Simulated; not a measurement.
# Calculated with an electronic-structure code: NaZrS2, settings compared

Run with:

```bash
dft run input.yaml --threads 1 --pin off --max-ram 2560MiB --backend cpu --events-out ev --progress --plain --runs-dir out
```

The input file (plane waves):

```yaml
crystal:
  lattice:
    - [3.870922, 0.0, 0.0]
    - [-1.935461, 3.352321, 0.0]
    - [0.0, -2.234877, 6.407556]
  atoms:
    - { symbol: Zr, position: [0.0, 0.0, 0.0] }
    - { symbol: S, position: [0.259, 0.518, 0.777] }
    - { symbol: S, position: [0.741, 0.482, 0.223] }
    - { symbol: Na, position: [0.5, 0.0, 0.5] }
  symmetry: { tolerance: 0.0003 }
kpoints:
  mp_grid: { grid: [6, 6, 6], shift: [0, 0, 0] }
magnetization:
  spin_polarized: false
scf:
  occupations: { method: methfessel_paxton, width: 0.1569 }
hamiltonian:
  pseudopotentials: { kind: paw }
  xc: pbesol
basis:
  ecutwfc: 420
output:
  forces: true
  stress: true
  eigenvalues: true
  write_density: true
  write_potential: true
  elf: true
  volumetric_format: npy
```

Origin of the cell: a known structure type with other elements, at an estimated volume, so it need not be a known compound.

Output of this run (shortened):

```
Warning: crystal.lattice misses the space group found at crystal.symmetry.tolerance 3.0e-4 in a digit that the deck types, which is why this is a warning: making the lattice exact moves one o […]
Pseudopotentials: kind: paw
Pseudopotential: Zr, paw, valence charge 12, recommended cutoff 420 eV (normal), Zr.paw
Pseudopotential: S, paw, valence charge 6, recommended cutoff 420 eV (normal), S.paw
Pseudopotential: Na, paw, valence charge 9, recommended cutoff 420 eV (normal), Na.paw
Functional definition: PBEsol
  exchange = pbesol_x
  correlation = pbesol_c
Crystal: 4 atoms, lattice volume = 83.148 Å³
Basis set: ecut = 420 eV, 1665 PW (Γ), exchange–correlation on 54×54×96 points (8 copies of the dense FFT grid, shifted against one another)
Bands: 21, of which v1, the nominal top of the filled ones, is band 17 counted from 1 (16 counted from 0)
Symmetry: 12 space group operations
Space group: R-3m (ITA 166), of the structure as read, at distance tolerance 1.3e-3 Å
k-points: 32 of 216
[… 9 lines left out …]
Initial density: superposition of atomic densities (neutral atoms: chi_scale 0, normalization atom), corrected by the library's trained network
Functional: x = pbesol(κ = 0.804, μ = 0.123457), c = pbesol(β = 0.046)
SCF iter   1: F=—  HF=-7380.287200 eV  Δρ=4.31e-3  dr2=2.49e-2
SCF iter   2: F=—  HF=-7380.282123 eV  S|Δr|=    0.00e0  Δρ=2.43e-3  dr2=1.04e-2
SCF iter   3: F=—  HF=-7380.279536 eV  S|Δr|=    0.00e0  Δρ=6.11e-4  dr2=1.15e-3
SCF iter   4: F=—  HF=-7380.279323 eV  S|Δr|=    0.00e0  Δρ=2.83e-4  dr2=1.91e-4
SCF iter   5: F=—  HF=-7380.279280 eV  S|Δr|=    0.00e0  Δρ=1.06e-4  dr2=1.73e-5
SCF iter   6: F=—  HF=-7380.279250 eV  S|Δr|=    0.00e0  Δρ=3.60e-5  dr2=1.48e-6
SCF iter   7: F=—  HF=-7380.279250 eV  S|Δr|=    0.00e0  Δρ=1.14e-5  dr2=1.72e-7
SCF iter   8: F=-7380.279250 eV  HF=-7380.279250 eV  S|Δr|=    0.00e0  Δρ=2.19e-6  dr2=4.81e-9
SCF 1 converged in 8 iterations: F = -7380.279250 eV  dr2 = 4.81e-9
SCF converged after 8 iterations
Stability not checked: this state was not tested for a lower state beside it, because cold or Methfessel-Paxton smearing, or corrected tetrahedra, fill the levels in a way that the test cannot read (fill_not_monotonic; […]
Free energy (F): -7380.279250 eV
Harris-Foulkes:  -7380.279250 eV  (|F-HF|=1.16e-9)
Internal energy: -7380.275088 eV  (E = F + TS)
E sigma→0 (E₀):  -7380.278210 eV
Entropy (-TS):   -0.004162 eV (-1.041 meV/atom)
Fermi energy:    8.662930 eV
--- Per-component energies (eV) ---
  E_band       = -337.668836
  E_kinetic    = 666.424342
  E_local      = -2258.057968  (includes V_loc(G=0)·N_el)
  E_nonlocal   = 253.227959
  E_hartree    = 773.146884
  E_xc         = -391.810504
  E_vxc        = -415.700775  (∫ρ·V_xc dr)
  E_paw        = -4321.439443  (= ΣΔE_a)
  E_vpaw       = -129.856332  (= ΣTr[D̂ρ^β])
  E_aug_tail   = 0.000014  (compensation charges beyond the density's cutoff)
  E_ewald      = -2102.110685
  E_core_change = 0.344313  (= ΣΔE_core)
  E_smearing   = -0.004162  (= −TS)
  Σ components = -7380.279250   (vs F -7380.279250, Δ=0.00e0)
--- Forces (eV/Å), atoms counted from 1 ---
  atom   1  Zr    -0.000000     0.000000     0.000000
  atom   2  S      0.000000     0.000000     0.079846
  atom   3  S      0.000000    -0.000000    -0.079846
  atom   4  Na     0.000000     0.000000    -0.000000
  max |Σ_I F_I| component: 9.25e-18 eV/Å
--- Stress (GPa, compression-positive) ---
       -7.599770       0.000000       0.000000
        0.000000      -7.599770       0.000002
       -0.000000       0.000002      -0.267420
  P = ⅓ Tr σ = -5.1557 GPa (-51.557 kbar)
```

The same input was run again with these changes:

1. `scf.occupations.method` methfessel_paxton → cold; `scf.occupations.width` 0.1569 → 0.15; `hamiltonian.xc` pbesol → pbe
2. `hamiltonian.xc` pbesol → rpbe; `scf.occupations.method` methfessel_paxton → cold; `scf.occupations.width` 0.1569 → 0.1
3. `hamiltonian.xc` pbesol → revpbe; `hamiltonian.hubbard` default → { sites: [{ species: Zr, l: d, u_eff: 5.0 }], double_counting: fll }
4. `hamiltonian.hubbard` default → { sites: [{ species: Zr, l: f, u_eff: 4.0 }] }; `scf.max_iter` default → 100

```
 run            end  SCF iterations  P (GPa)  max force component (eV/Å)  moment (μB)  ΔE(σ→0) (meV/atom)
base      converged               8    -5.16                       0.080            –                   0
   1      converged               7    -2.42                       0.111            –                   –
   2      converged               7    -0.34                       0.163            –                   –
   3      converged              11     2.25                       0.251            –                   –
   4  input refused               0        –                           –            –                   –
```

Energies are compared only where functional, datasets, charge and starting cell are the same.

Caveats of the base run: no moments, though an odd count or open d shells may carry them; the k mesh is coarse if the cell is a metal; wide smearing.

Run 2: forces of this functional can be a tenth off on datasets made under PBE.
Run 3: forces of this functional can be a tenth off on datasets made under PBE.

The base run took 7.1 s on 1 thread of Arm Neoverse V1, with other jobs on the host, peak memory 0.36 GiB, from the program's own first density.
